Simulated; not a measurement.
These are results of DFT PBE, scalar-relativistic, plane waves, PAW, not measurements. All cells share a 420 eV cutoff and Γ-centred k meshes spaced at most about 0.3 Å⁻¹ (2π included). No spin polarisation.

All energies are static (0 K, no zero-point motion).

Two forms of ScCoC6N6 were relaxed alike.

1.

```yaml
crystal:
  lattice:
    - [0.00000, 5.35900, 5.35900]
    - [5.35900, 0.00000, 5.35900]
    - [5.35900, 5.35900, 0.00000]
  atoms:
    - { symbol: Sc, position: [0.00000, 0.00000, 0.00000] }
    - { symbol: Co, position: [0.50000, 0.50000, 0.50000] }
    - { symbol: C, position: [0.78327, 0.21673, 0.21673] }
    - { symbol: C, position: [0.21673, 0.78327, 0.21673] }
    - { symbol: C, position: [0.21673, 0.21673, 0.78327] }
    - { symbol: C, position: [0.21673, 0.78327, 0.78327] }
    - { symbol: C, position: [0.78327, 0.21673, 0.78327] }
    - { symbol: C, position: [0.78327, 0.78327, 0.21673] }
    - { symbol: N, position: [0.67465, 0.32535, 0.32535] }
    - { symbol: N, position: [0.32535, 0.67465, 0.32535] }
    - { symbol: N, position: [0.32535, 0.32535, 0.67465] }
    - { symbol: N, position: [0.32535, 0.67465, 0.67465] }
    - { symbol: N, position: [0.67465, 0.32535, 0.67465] }
    - { symbol: N, position: [0.67465, 0.67465, 0.32535] }
```

2.

```yaml
crystal:
  lattice:
    - [0.00000, 5.23038, 5.23038]
    - [5.23038, 0.00000, 5.23038]
    - [5.23038, 5.23038, 0.00000]
  atoms:
    - { symbol: Sc, position: [0.50000, 0.50000, 0.50000] }
    - { symbol: Co, position: [0.00000, 0.00000, 0.00000] }
    - { symbol: C, position: [0.82127, 0.17873, 0.17873] }
    - { symbol: C, position: [0.17873, 0.82127, 0.17873] }
    - { symbol: C, position: [0.17873, 0.17873, 0.82127] }
    - { symbol: C, position: [0.17873, 0.82127, 0.82127] }
    - { symbol: C, position: [0.82127, 0.17873, 0.82127] }
    - { symbol: C, position: [0.82127, 0.82127, 0.17873] }
    - { symbol: N, position: [0.70976, 0.29024, 0.29024] }
    - { symbol: N, position: [0.29024, 0.70976, 0.29024] }
    - { symbol: N, position: [0.29024, 0.29024, 0.70976] }
    - { symbol: N, position: [0.29024, 0.70976, 0.70976] }
    - { symbol: N, position: [0.70976, 0.29024, 0.70976] }
    - { symbol: N, position: [0.70976, 0.70976, 0.29024] }
```

**Question.** Which arrangement of the elements on these sites is preferred, and by what margin?

**Answer.** Cell 2 is lower, by 0.31 eV/atom. The two share one framework of sites and differ in which element sits where. Cell 1 has space group Fm-3m (No. 225), 22.0 Å³/atom and a gap of 2.81 eV on its mesh; cell 2 has space group Fm-3m (No. 225), 20.4 Å³/atom and a gap of 3.72 eV. The shortest distance is 1.16 Å (C–N) in cell 1 and 1.17 Å (C–N) in cell 2. The denser one is the lower, and pressure would at first widen the difference. In cell 1, Sc is surrounded by 6 C at 2.32 Å; around Co lie 6 N at 1.87 Å; C has 1 N at 1.16 Å and 1 Sc at 2.32 Å; N has 1 C at 1.16 Å and 1 Co at 1.87 Å. In cell 2, Sc is surrounded by 6 N at 2.19 Å; Co has 6 C at 1.87 Å; C has 1 N at 1.17 Å and 1 Co at 1.87 Å; N has 1 C at 1.17 Å and 1 Sc at 2.19 Å. Both come from invented guesses.

Kohn–Sham gaps at this level usually fall short of measured ones. Cells relaxed within their symmetry can be saddle points.
